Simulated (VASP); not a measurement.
Input of a VASP 6.6.1 run:

Contents of INCAR:

```
SYSTEM = Ta2Si
  ALGO = Fast
  EDIFF = 1E-6
  ENCUT = 520
  GGA = PE
  ISIF = 2
  ISMEAR = 0
  LASPH = .TRUE.
  LCHARG = .FALSE.
  LREAL = .FALSE.
  LWAVE = .FALSE.
  NBANDS = 35
  NELM = 100
  PREC = Accurate
  SIGMA = 0.1
```

File KPOINTS:

```
k-points
0
G
  4 4 4
  0 0 0
```

The input POSCAR:

```
Ta2Si
1.0
    0.0000000000      3.6438186815      3.6438186815
    3.6438186815      0.0000000000      3.6438186815
    3.6438186815      3.6438186815      0.0000000000
Ta Si
4 2
Direct
    0.6250000000      0.6250000000      0.6250000000
    0.1250000000      0.6250000000      0.6250000000
    0.6250000000      0.6250000000      0.1250000000
    0.6250000000      0.1250000000      0.6250000000
    0.0000000000      0.0000000000      0.0000000000
    0.2500000000      0.2500000000      0.2500000000
```

Potentials or basis: VASP PAW PBE potentials, release 64 (Ta_pv, Si).

The run is started by

```sh
$ cat potpaw_PBE.64/Ta_pv/POTCAR potpaw_PBE.64/Si/POTCAR > POTCAR
$ mpirun -np 1 vasp_std > vasp.out
```

(1) Estimate the band gap on the k mesh.

(2) What does it give for the pressure?

## Answers

(1) none (metal or under the smearing width).

(2) 26.9 GPa.

Caveat: the k mesh is coarse (spacing up to 0.37 Å⁻¹), so the values aren't converged; so large a pressure means that the cell lies far from this level's equilibrium, or that cutoff or potentials fall short.

Timing: the PBE single point behind this (6 atoms in its input) needed 36 s of wall time on one MPI rank of Intel Xeon 6975P-C (Granite Rapids). The host was shared with other jobs.
